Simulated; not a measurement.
How far is this BiSbS3 from the hull?

Level of theory: DFT PBE, scalar-relativistic, plane waves, PAW. All cells share a 420 eV cutoff and Γ-centred k meshes spaced about 0.3 Å⁻¹ or finer (0.25 for metals, 2π included). No spin polarisation.

Energies over the elements count from the elements' standard structures at the same level, with no fitted energy shifts.

Temperature and zero-point effects are left out. No dispersion correction is applied, so the spacing and binding between layers, chains or molecules are poorly described (BiSbS3 C2/m, Bi2S3 Pnma, Sb2S3 Pnma). These runs have no spin–orbit coupling, which can matter for Bi and Sb. The reference form of S is held partly by dispersion forces, which this level lacks.

The competitors are the elements and 7 reference phases of this chemical system (from databases or known types: Bi2S, Bi2S3, Bi3Sb, Bi4S3, BiS2, BiSb, Sb2S3), relaxed at the same level; other known phases may be missing.

The candidate was reached from: a cell proposed by chemical analogy.

```yaml
crystal:
  lattice:
    - [7.46611, -1.97130, 0.00000]
    - [7.46611, 1.97130, 0.00000]
    - [-1.25725, 0.00000, 10.71563]
  atoms:
    - { symbol: Sb, position: [0.36813, 0.36813, 0.48659] }
    - { symbol: Sb, position: [0.63187, 0.63187, 0.51341] }
    - { symbol: Bi, position: [0.78385, 0.78385, 0.16216] }
    - { symbol: Bi, position: [0.21615, 0.21615, 0.83784] }
    - { symbol: S, position: [0.36232, 0.36232, 0.04931] }
    - { symbol: S, position: [0.21906, 0.21906, 0.36048] }
    - { symbol: S, position: [0.92691, 0.92691, 0.35127] }
    - { symbol: S, position: [0.63768, 0.63768, 0.95069] }
    - { symbol: S, position: [0.78094, 0.78094, 0.63952] }
    - { symbol: S, position: [0.07309, 0.07309, 0.64873] }
```

Task: Where does it stand against these competitors?

Result: Not stable. Its formation energy is -0.300 eV/atom. The lowest competing mixture at this composition is this:

| phase | space group | source | share of atoms | ΔE_f (eV/atom) |
| --- | --- | --- | --- | --- |
| Bi2S3 | Pnma (No. 62) | Materials Project | 0.5000 | -0.362 |
| Sb2S3 | Pnma (No. 62) | Materials Project | 0.5000 | -0.266 |

The mixture lies at -0.314 eV/atom, and the candidate lies 14 meV/atom above it. The candidate matches no cell in the subsets of the Crystallography Open Database and the Materials Project at hand. That margin is within the range where metastable phases are often made. Phonons aren't part of this comparison.
